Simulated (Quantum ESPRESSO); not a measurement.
# MgS, zinc blende or diamond type, strained in the (001) plane, stepped through biaxial strain in the plane, part 5 of 6

Aim: how the results for MgS, zinc blende or diamond type, strained in the (001) plane change with biaxial strain in the plane.

Quantum ESPRESSO 7.5; plane-wave DFT, PBE, GBRV ultrasoft pseudopotentials.

So far. Step 6 (Relaxing cell and ions, -3 %):  The last row is no step: it is a fresh SCF in the final cell with a new plane-wave basis, -1 meV from the row before.

The structure was built from a prototype and need not be the compound's stable phase.

### 9. Relaxing cell and ions, 3 %

m7.relax.in reads:

```
&control
  prefix = 'm7.relax'
  outdir = './out'
  pseudo_dir = './pseudo'
  nstep = 40
  forc_conv_thr = 0.001
  calculation = 'vc-relax'
/
&system
  ibrav = 0
  nat = 4
  ntyp = 2
  ecutwfc = 50
  ecutrho = 250
  occupations = 'fixed'
/
&electrons
  conv_thr = 1e-10
  mixing_beta = 0.6
  electron_maxstep = 120
/
&ions
/
&cell
  cell_dofree = 'z'
  press_conv_thr = 0.3
/
ATOMIC_SPECIES
  Mg  24.3050  mg_pbe_v1.4.uspp.F.UPF
  S   32.0600  s_pbe_v1.4.uspp.F.UPF
CELL_PARAMETERS angstrom
  4.14818085665000 0.00000000000000 0.00000000000000
  0.00000000000000 4.14818085665000 0.00000000000000
  0.00000000000000 0.00000000000000 5.69506109300000
ATOMIC_POSITIONS crystal
  Mg  0.000000000000 0.000000000000 0.000000000000
  S   0.500000000000 0.000000000000 0.250000011500
  Mg  0.500000000000 0.500000000000 0.500000000000
  S   0.000000000000 0.500000000000 0.749999988500
K_POINTS automatic
  6 6 6 0 0 0
```

Started as:

```sh
$ OMP_NUM_THREADS=1 mpirun -n 4 pw.x -nk 4 -in m7.relax.in > m7.relax.out
```

What it wrote:

```text
[banner, memory and clock lines left out]
Program PWSCF v.7.5 starts
[...]
Message from routine setup:
[...]
number of electrons       =        32.00
     number of Kohn-Sham states=           16
     kinetic-energy cutoff     =      50.0000  Ry
     charge density cutoff     =     250.0000  Ry
[...]
number of k points=    40
[...]
Dense  grid:    44087 G-vectors     FFT dimensions: (  40,  40,  60)
[...]
Starting wfcs are   18 randomized atomic wfcs
[...]
estimated scf accuracy    <       0.42513840 Ry
[...]
estimated scf accuracy    <       0.05152646 Ry
[...]
estimated scf accuracy    <       0.00378769 Ry
[...]
estimated scf accuracy    <       0.00097499 Ry
[...]
estimated scf accuracy    <       0.00029369 Ry
[...]
estimated scf accuracy    <       0.00003409 Ry
[...]
estimated scf accuracy    <       0.00000699 Ry
[...]
estimated scf accuracy    <       0.00000421 Ry
[...]
estimated scf accuracy    <       0.00000018 Ry
[...]
estimated scf accuracy    <       0.00000003 Ry
[...]
estimated scf accuracy    <       0.00000002 Ry
[...]
estimated scf accuracy    <          2.0E-10 Ry
[...]
highest occupied level (ev):     2.4588
!    total energy              =    -299.25915739 Ry
     estimated scf accuracy    <          4.2E-11 Ry
[...]
one-electron contribution =    -234.73915294 Ry
     hartree contribution      =     117.42078220 Ry
     xc contribution           =     -50.78192278 Ry
     ewald contribution        =    -131.15886387 Ry
     convergence has been achieved in  13 iterations
[...]
Total force =     0.000000     Total SCF correction =     0.000006
[...]
estimated scf accuracy    <       0.00000330 Ry
[...]
estimated scf accuracy    <       0.00000041 Ry
[...]
estimated scf accuracy    <       0.00000002 Ry
[...]
estimated scf accuracy    <          2.8E-09 Ry
[...]
estimated scf accuracy    <          1.7E-10 Ry
[...]
highest occupied level (ev):     2.4972
!    total energy              =    -299.25960235 Ry
     estimated scf accuracy    <          1.6E-11 Ry
[...]
one-electron contribution =    -234.44112359 Ry
     hartree contribution      =     117.31740120 Ry
     xc contribution           =     -50.78801220 Ry
     ewald contribution        =    -131.34786776 Ry
     convergence has been achieved in   6 iterations
[...]
Total force =     0.000000     Total SCF correction =     0.000000
[...]
WARNING: bfgs curvature condition failed, Theta= 0.884
[...]
estimated scf accuracy    <       0.00000396 Ry
[...]
estimated scf accuracy    <       0.00000049 Ry
[...]
estimated scf accuracy    <       0.00000003 Ry
[...]
estimated scf accuracy    <          3.4E-09 Ry
[...]
estimated scf accuracy    <          2.1E-10 Ry
[...]
estimated scf accuracy    <          1.8E-11 Ry
[...]
estimated scf accuracy    <          4.8E-12 Ry
[...]
highest occupied level (ev):     2.5399
!    total energy              =    -299.26004100 Ry
     estimated scf accuracy    <          1.2E-13 Ry
[...]
one-electron contribution =    -234.10985086 Ry
     hartree contribution      =     117.20228915 Ry
     xc contribution           =     -50.79472947 Ry
     ewald contribution        =    -131.55774983 Ry
     convergence has been achieved in   8 iterations
[...]
Total force =     0.000000     Total SCF correction =     0.000000
[...]
estimated scf accuracy    <       0.00000905 Ry
[...]
estimated scf accuracy    <       0.00000112 Ry
[...]
estimated scf accuracy    <       0.00000007 Ry
[...]
estimated scf accuracy    <          6.4E-09 Ry
[...]
estimated scf accuracy    <          2.4E-10 Ry
[...]
estimated scf accuracy    <          2.4E-11 Ry
[...]
estimated scf accuracy    <          3.4E-12 Ry
[...]
highest occupied level (ev):     2.6045
!    total energy              =    -299.26059880 Ry
     estimated scf accuracy    <          9.4E-14 Ry
[...]
one-electron contribution =    -233.60618216 Ry
     hartree contribution      =     117.02696003 Ry
     xc contribution           =     -50.80485863 Ry
     ewald contribution        =    -131.87651804 Ry
     convergence has been achieved in   8 iterations
[...]
Total force =     0.000000     Total SCF correction =     0.000000
[...]
estimated scf accuracy    <       0.00001984 Ry
[...]
estimated scf accuracy    <       0.00000251 Ry
[...]
estimated scf accuracy    <       0.00000013 Ry
[...]
estimated scf accuracy    <       0.00000002 Ry
[...]
estimated scf accuracy    <          8.9E-10 Ry
[...]
estimated scf accuracy    <          9.5E-11 Ry
[...]
estimated scf accuracy    <          2.9E-11 Ry
[...]
highest occupied level (ev):     2.7031
!    total energy              =    -299.26120895 Ry
     estimated scf accuracy    <          3.7E-13 Ry
[...]
one-electron contribution =    -232.83509737 Ry
     hartree contribution      =     116.75778618 Ry
     xc contribution           =     -50.82015920 Ry
     ewald contribution        =    -132.36373856 Ry
     convergence has been achieved in   8 iterations
[...]
Total force =     0.000000     Total SCF correction =     0.000000
[...]
estimated scf accuracy    <       0.00004211 Ry
[...]
estimated scf accuracy    <       0.00000598 Ry
[...]
estimated scf accuracy    <       0.00000030 Ry
[...]
estimated scf accuracy    <       0.00000003 Ry
[...]
estimated scf accuracy    <          6.4E-10 Ry
[...]
estimated scf accuracy    <          1.4E-11 Ry
[...]
highest occupied level (ev):     2.8547
!    total energy              =    -299.26161102 Ry
     estimated scf accuracy    <          6.2E-13 Ry
[...]
one-electron contribution =    -231.64230839 Ry
     hartree contribution      =     116.33968622 Ry
     xc contribution           =     -50.84335444 Ry
     ewald contribution        =    -133.11563441 Ry
     convergence has been achieved in   7 iterations
[...]
Total force =     0.000000     Total SCF correction =     0.000000
[...]
estimated scf accuracy    <       0.00000101 Ry
[...]
estimated scf accuracy    <       0.00000013 Ry
[...]
estimated scf accuracy    <          7.7E-09 Ry
[...]
estimated scf accuracy    <          6.5E-10 Ry
[...]
estimated scf accuracy    <          2.2E-11 Ry
[...]
estimated scf accuracy    <          3.3E-12 Ry
[...]
estimated scf accuracy    <          1.4E-12 Ry
[...]
highest occupied level (ev):     2.8779
!    total energy              =    -299.26161797 Ry
     estimated scf accuracy    <          1.2E-13 Ry
[...]
one-electron contribution =    -231.45933633 Ry
     hartree contribution      =     116.27537188 Ry
     xc contribution           =     -50.84686283 Ry
     ewald contribution        =    -133.23079069 Ry
     convergence has been achieved in   8 iterations
[...]
Total force =     0.000000     Total SCF correction =     0.000000
[...]
number of electrons       =        32.00
     number of Kohn-Sham states=           16
     kinetic-energy cutoff     =      50.0000  Ry
     charge density cutoff     =     250.0000  Ry
[...]
number of k points=    40
[...]
Dense  grid:    42187 G-vectors     FFT dimensions: (  40,  40,  54)
[...]
Starting wfcs are   18 randomized atomic wfcs
[...]
estimated scf accuracy    <       0.37587559 Ry
[...]
estimated scf accuracy    <       0.03187059 Ry
[...]
estimated scf accuracy    <       0.00233054 Ry
[...]
estimated scf accuracy    <       0.00015695 Ry
[...]
estimated scf accuracy    <       0.00000212 Ry
[...]
estimated scf accuracy    <       0.00000305 Ry
[...]
estimated scf accuracy    <       0.00000043 Ry
[...]
estimated scf accuracy    <       0.00000003 Ry
[...]
estimated scf accuracy    <          4.8E-10 Ry
[...]
estimated scf accuracy    <          4.9E-11 Ry
[...]
estimated scf accuracy    <          1.7E-11 Ry
[...]
estimated scf accuracy    <          8.7E-12 Ry
[...]
estimated scf accuracy    <          1.4E-12 Ry
[...]
```

The job ended after 1.7 min (4 MPI ranks of Arm Neoverse V1, shared host; peak memory 0.47 GiB).

The steps of the relaxation:

| step | energy less that of the first step (eV) | largest force (eV/Å) | volume (Å³) |
| --- | --- | --- | --- |
| 1 | 0.0000 | 0.0000 | 98.00 |
| 2 | -0.0061 | 0.0000 | 97.59 |
| 3 | -0.0120 | 0.0000 | 97.13 |
| 4 | -0.0196 | 0.0000 | 96.45 |
| 5 | -0.0279 | 0.0000 | 95.43 |
| 6 | -0.0334 | 0.0000 | 93.91 |
| 7 | -0.0335 | 0.0000 | 93.68 |
| 8 | -0.0328 | 0.0000 | 93.68 |

| conventional cell, symmetrised | before | after | change |
| --- | --- | --- | --- |
| a (Å) | 4.148 | 4.148 | +0.0 % |
| b (Å) | 4.148 | 4.148 | +0.0 % |
| c (Å) | 5.695 | 5.444 | -4.4 % |
| volume (Å³/atom) | 24.50 | 23.42 | -4.4 % |

Final coordinates:

```xyz
4
Lattice="4.1482 0.0000 0.0000 0.0000 4.1482 0.0000 0.0000 0.0000 5.4439" Properties=species:S:1:pos:R:3 pbc="T T T"
Mg    0.0000    0.0000    0.0000
S     2.0741    0.0000    1.3610
Mg    2.0741    2.0741    2.7220
S     0.0000    2.0741    4.0829
```

 The last row is no step: it is a fresh SCF in the final cell with a new plane-wave basis, +1 meV from the row before.

This step gave:

- free energy: -4071.6611 eV
- valence top, on the run's zero: 2.878 eV

### 10. Self-consistent run, 3 %

m7.scf.in reads:

```
&control
  prefix = 'm7.scf'
  outdir = './out'
  pseudo_dir = './pseudo'
  calculation = 'scf'
  tprnfor = .true.
/
&system
  ibrav = 0
  nat = 4
  ntyp = 2
  ecutwfc = 40
  ecutrho = 200
  occupations = 'fixed'
  nbnd = 20
/
&electrons
  conv_thr = 1e-09
  mixing_beta = 0.6
  electron_maxstep = 120
/
ATOMIC_SPECIES
  Mg  24.3050  mg_pbe_v1.4.uspp.F.UPF
  S   32.0600  s_pbe_v1.4.uspp.F.UPF
CELL_PARAMETERS angstrom
  4.14818085700000 0.00000000000000 0.00000000000000
  0.00000000000000 4.14818085700000 0.00000000000000
  0.00000000000000 0.00000000000000 5.44390650700000
ATOMIC_POSITIONS crystal
  Mg  0.000000000000 0.000000000000 0.000000000000
  S   0.500000000000 0.000000000000 0.250000024600
  Mg  0.500000000000 0.500000000000 0.500000000000
  S   0.000000000000 0.500000000000 0.749999975400
K_POINTS automatic
  6 6 6 0 0 0
```

Started as:

```sh
$ OMP_NUM_THREADS=1 mpirun -n 4 pw.x -nk 4 -in m7.scf.in > m7.scf.out
```

What it wrote:

```text
[banner, memory and clock lines left out]
Program PWSCF v.7.5 starts
[...]
Message from routine setup:
[...]
number of electrons       =        32.00
     number of Kohn-Sham states=           20
     kinetic-energy cutoff     =      40.0000  Ry
     charge density cutoff     =     200.0000  Ry
[...]
number of k points=    40
[...]
Dense  grid:    30219 G-vectors     FFT dimensions: (  36,  36,  48)
[...]
Starting wfcs are   18 randomized atomic wfcs +    2 random wfcs
[...]
estimated scf accuracy    <       0.38225133 Ry
[...]
estimated scf accuracy    <       0.03834762 Ry
[...]
estimated scf accuracy    <       0.00264055 Ry
[...]
estimated scf accuracy    <       0.00014039 Ry
[...]
estimated scf accuracy    <       0.00000179 Ry
[...]
estimated scf accuracy    <       0.00000009 Ry
[...]
estimated scf accuracy    <          8.0E-09 Ry
[...]
estimated scf accuracy    <          1.0E-09 Ry
[...]
highest occupied, lowest unoccupied level (ev):     2.8780    6.0461
!    total energy              =    -299.26106379 Ry
     estimated scf accuracy    <          1.2E-10 Ry
[...]
one-electron contribution =    -231.46299349 Ry
     hartree contribution      =     116.28041200 Ry
     xc contribution           =     -50.84769160 Ry
     ewald contribution        =    -133.23079070 Ry
     convergence has been achieved in   9 iterations
[...]
Total force =     0.000001     Total SCF correction =     0.000002
[...]
```

Run time: 9.7 s. Hardware: 4 MPI ranks; peak memory 0.36 GiB.

Read from the output:

| Property | Result |
| --- | --- |
| free energy | -4071.6542 eV |
| conduction bottom, on the run's zero | 6.046 eV |
| gap by band count | 3.168 eV |

### 11. Complex bands with pwcond.x, 3 %

m7.cbs.in reads:

```
&inputcond
  outdir = './out'
  prefixl = 'm7.scf'
  band_file = 'm7.cbs'
  ikind = 0
  ewind = 4.0
  epsproj = 1e-05
  nz1 = 7
  energy0 = 5.55
  denergy = -0.15
/
3
  0.00000000 0.00000000 1.00000000
  0.50000000 0.00000000 1.00000000
  0.50000000 0.50000000 1.00000000
45
```

Started as:

```sh
$ OMP_NUM_THREADS=1 mpirun -n 4 pwcond.x -in m7.cbs.in > m7.cbs.out
```

What it wrote:

```text
[banner, memory and clock lines left out]
Program PWCOND v.7.5 starts
[citation notice left out]

[...]
./out/m7.scf.save/

     IMPORTANT: XC functional enforced from input :
     Exchange-correlation= PBE
                           (   1   4   3   4   0   0   0)
     Any further DFT definition will be discarded
     Please, verify this is what you really want

     Reading collected, re-writing distributed wavefunctions

===== INPUT FILE containing the left lead =====

     GEOMETRY:

     lattice parameter (alat)  =       7.8389  a.u.
[...]
Right moving states:
   k1(2pi/a)   k2(2pi/a)   E-Ef (eV)
 Left moving states:
   k1(2pi/a)   k2(2pi/a)   E-Ef (eV)

---  E-Ef =   -1.0500000  k =    0.5000000   0.5000000
---  ie =         45  ik =          3
 Nchannels of the left tip =            4
 Right moving states:
   k1(2pi/a)   k2(2pi/a)   E-Ef (eV)
  -0.1107614  -0.0000000  -1.0500000
  -0.1107614  -0.0000000  -1.0500000
  -0.1110940   0.0000000  -1.0500000
  -0.1112057  -0.0000000  -1.0500000
 Left moving states:
   k1(2pi/a)   k2(2pi/a)   E-Ef (eV)
   0.1107614  -0.0000000  -1.0500000
   0.1107614  -0.0000000  -1.0500000
   0.1110940   0.0000000  -1.0500000
   0.1112057  -0.0000000  -1.0500000

[...]
```

It took 3 min on 4 MPI ranks; peak memory 0.3 GiB.

K across = (0, 0) in the cell's reciprocal vectors; values within 0.0025 1/Å of each other count once, columns are sorted by size at each energy, a dash where no further value was kept. Table of Im kz of the slowest decaying states by energy, zero at the highest filled level of the SCF mesh:

| energy (eV) | decay 1 (Å⁻¹) | decay 2 (Å⁻¹) | decay 3 (Å⁻¹) |
| --- | --- | --- | --- |
| -1.05 | 0.69 | 1.28 | 1.75 |
| -0.75 | 0.676 | 1.25 | 1.72 |
| -0.45 | 0.66 | 1.22 | 1.69 |
| -0.15 | 0.076 | 0.643 | 1.19 |
| 0.00 | 0.013 | 0.241 | 0.634 |
| 0.15 | 0.111 | 0.323 | 0.624 |
| 0.45 | 0.177 | 0.428 | 0.603 |
| 0.90 | 0.223 | 0.523 | 0.569 |
| 1.20 | 0.236 | 0.543 | 0.565 |
| 1.50 | 0.24 | 0.515 | 0.597 |
| 1.80 | 0.235 | 0.484 | 0.622 |
| 2.10 | 0.222 | 0.45 | 0.64 |
| 2.40 | 0.2 | 0.411 | 0.653 |
| 2.70 | 0.164 | 0.365 | 0.663 |
| 3.00 | 0.103 | 0.311 | 0.668 |
| 3.30 | 0.241 | 0.671 | 0.719 |
| 3.60 | 0.13 | 0.66 | 0.67 |
| 4.05 | 0.557 | 0.663 | 1.25 |
| 4.35 | 0.475 | 0.655 | 1.22 |
| 4.65 | 0.373 | 0.643 | 1.18 |
| 4.95 | 0.227 | 0.628 | 1.15 |
| 5.25 | 0.092 | 0.61 | 1.11 |
| 5.55 | 0.145 | 0.587 | 1.08 |

(Part 5 of 6 ends here.)

[Logs are printed without paths, hosts, clocks, repeated set-up lines and the standing remarks that a program may print on its own settings, such as how far it seeks lower states.]

[Hosts, paths, dates, database ids (printed as entryN), source tags and the programs' standing remarks are cut or masked in the printed files.]

[Maps of the electrostatic potential energy from the unnamed code leave out the sawtooth potential of an applied field or a dipole correction, so their vacuum need not be flat; planar profiles and work functions include it.]
